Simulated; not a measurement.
Theory: DFT PBE, scalar-relativistic, plane waves, PAW, and for the lanthanide a 4f-in-core norm-conserving potential. All cells share a 630 eV cutoff and Γ-centred k meshes spaced at most about 0.3 Å⁻¹ (about 0.25 or finer for metals, 2π included). No spin polarisation.

All energies are static (0 K, no zero-point motion).

Two forms of DySb₂S₃ were relaxed alike.

A.

```
Dy Sb S
1.0
     3.71068    2.14236    3.33015
    -3.71068    2.14236    3.33015
     0.00000   -4.28473    3.33015
Dy Sb S
1 2 3
Direct
  0.00000 0.00000 0.00000
  0.65903 0.65903 0.65903
  0.34097 0.34097 0.34097
  0.00000 0.00000 0.50000
  0.50000 0.00000 0.00000
  0.00000 0.50000 0.00000
```

B.

```
Dy Sb S
1.0
     3.75046    0.00000    0.00000
    -1.87523    3.24800    0.00000
     0.00000    0.00000   11.92608
Dy Sb S
1 2 3
Cartesian
  0.0000 0.0000 5.9630
  0.0000 2.1653 10.0215
  1.8752 1.0827 1.9046
  0.0000 2.1653 4.3510
  1.8752 1.0827 7.5751
  0.0000 0.0000 0.0000
```

Problem. Which would you expect to be lower, and how large is the difference?

Solution. B is lower, by 42 meV/atom. A has space group R-3m (No. 166), 26.5 Å³/atom and no gap on its mesh; B has space group P-3m1 (No. 164), 24.2 Å³/atom and no gap. Counting S or Sb atoms around Dy (for each partner element, those within 1.25 times its shortest distance or 1.15 times the sum of covalent radii, where it is the nearest in units of that sum or under 1.3), A has Dy 8 and B has Dy 6. Both come from invented guesses. The lowest form computed isn't among them: it has space group Cmmm (No. 65), 22.9 Å³/atom and lies 29 meV/atom below the best shown.

No dispersion correction is applied, so the spacing and binding between layers, chains or molecules are poorly described (P-3m1), and this can change margins and order among such cells. Spin–orbit coupling, which can matter for Sb, is left out. In R-3m, P-3m1 an odd number of valence electrons (the lanthanide is held trivalent, its 4f shell in the core) allows no gap without spin; another valence of the lanthanide, a larger cell or a magnetic state could open one. Cells relaxed within their symmetry can be saddle points. Some types were kept out of the candidates beforehand, so the set may lack a known form.

The lanthanide is trivalent by construction, without f bands, f moments or other valences.
